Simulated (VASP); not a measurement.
SrSnO₃ (cubic perovskite): gaps by functional in VASP

```
Sr Sn O
1.0
     4.05992    0.00000    0.00000
     0.00000    4.05992    0.00000
     0.00000    0.00000    4.05992
Sr Sn O
1 1 3
Direct
  0.00000 0.00000 0.00000
  0.50000 0.50000 0.50000
  0.50000 0.50000 0.00000
  0.50000 0.00000 0.50000
  0.00000 0.50000 0.50000
```

All runs share this cell. Band v is the last that the valence electrons fill when counted band by band, and c is the next. A negative gap between them is a band overlap, as in a metal.

| level | gap (eV) | least direct gap (eV) | pressure (GPa) |
| --- | --- | --- | --- |
| PBE | 1.44 | 2.28 | 5.9 |
| r²SCAN | 2.23 | 3.07 | 0.9 |
| LDA | 1.32 | 2.18 | -4.1 |
| PBEsol | 1.34 | 2.20 | 0.5 |
| PBE with spin–orbit coupling | 1.44 | 2.26 | – |

Timing: 5 timed runs behind this (inputs of 5 atoms) took 32 s to 2.9 min of wall time each (median 44 s), on one MPI rank of Intel Xeon Platinum 8488C. The hosts were shared with other jobs, which can slow a run.
